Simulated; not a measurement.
# LuTe: single point, PBE (computed with an electronic-structure code, plane waves, PAW)

Command:

```bash
dft run input.yaml --threads 4 --pin off --max-ram 6144MiB --backend cpu --events-out ev --progress --plain --runs-dir out
```

The input:

```yaml
crystal:
  lattice:
    - [0.0, 2.9804994433, 2.9804994433]
    - [2.9804994433, 0.0, 2.9804994433]
    - [2.9804994433, 2.9804994433, 0.0]
  atoms:
    - { symbol: Lu, position: [0.5, 0.5, 0.5] }
    - { symbol: Te, position: [0.0, 0.0, 0.0] }
basis:
  ecutwfc: 420
  ecutrho_ratio: 4
kpoints:
  mp_grid: { grid: [8, 8, 8] }
hamiltonian:
  xc: pbe
scf:
  occupations: { method: gaussian, width: 0.05 }
output:
  forces: true
  stress: true
  eigenvalues: true
```

What does this run give?

gap on the mesh zero (metallic on this mesh); pressure 3.2 GPa.

Output (shortened):

```
Engine: dft, x86_64-unknown-linux-gnu
Crystal: 2 atoms, lattice volume = 52.954 Å³
Basis set: ecut = 420 eV, 1037 PW (Γ), exchange–correlation on 60×60×60 points (8 copies of the dense FFT grid, shifted against one another)
Bands: 25, of which v1, the nominal top of the filled ones, is band 21 counted from 1 (20 counted from 0)
Symmetry: 48 space group operations
Space group: Fm-3m (ITA 225), of the structure as read, at distance tolerance 3.8e-5 Å
k-points: 29 of 512
Initial wavefunctions: pseudopotential atomic-orbital guess
Functional: x = pbe(κ = 0.804, μ = 0.2195149727645171), c = pbe(β = 0.06672455060314922)
[…]
SCF iter   4: F=—  HF=-21714.445431 eV  |F-HF|=—  |Δ(HF+E_count)|=   6.40e-5  Δρ=1.57e-4  dr2=7.64e-6  ethr=1.08e-7  ⟨swp⟩=3.5  Hψ=1841  notcnv=0  defer=7
SCF iter   5: F=—  HF=-21714.445434 eV  |F-HF|=—  |Δ(HF+E_count)|=   3.74e-6  Δρ=3.03e-5  dr2=3.62e-7  ethr=1.86e-8  ⟨swp⟩=3.1  Hψ=1648  notcnv=0  defer=7
SCF iter   6: F=-21714.445434 eV  HF=-21714.445434 eV  |F-HF|=1.21e-8  |Δ(HF+E_count)|=   1.19e-7  Δρ=4.39e-6  dr2=3.90e-9  ethr=2.44e-10  ⟨swp⟩=10.2  Hψ=4763  notcnv=0
SCF 1 converged in 6 iterations: F = -21714.445434 eV  dr2 = 3.90e-9
  greatest PAW one-centre occupation: 0.998 electrons in one spin orbital (limit 2), on the Te atom at site 1 (counted from 0), in its partial waves of l = 2
SCF converged after 6 iterations
Free energy (F): -21714.445434 eV
Harris-Foulkes:  -21714.445434 eV  (|F-HF|=1.21e-8)
Internal energy: -21714.442795 eV  (E = F + TS)
E sigma→0 (E₀):  -21714.444115 eV
Entropy (-TS):   -0.002639 eV (-1.319 meV/atom)
Fermi energy:    15.058839 eV
--- Forces (eV/Å), atoms counted from 1 ---
  atom   1  Lu     0.00000000     0.00000000     0.00000000
  atom   2  Te    -0.00000000    -0.00000000     0.00000000
--- Stress (GPa, compression-positive) ---
        3.167927       0.000000      -0.000000
        0.000000       3.167927       0.000000
       -0.000000      -0.000000       3.167927
  P = ⅓ Tr σ = 3.1679 GPa (31.679 kbar)
```

Time: 0.59 s on 4 threads of Intel(R) Xeon(R) Platinum 8488C (Sapphire Rapids), on a shared host, peak memory 0.51 GiB.

Caveats: spin–orbit coupling is left out; the cell was built on a prototype listed for this compound, which may not be its ambient form.
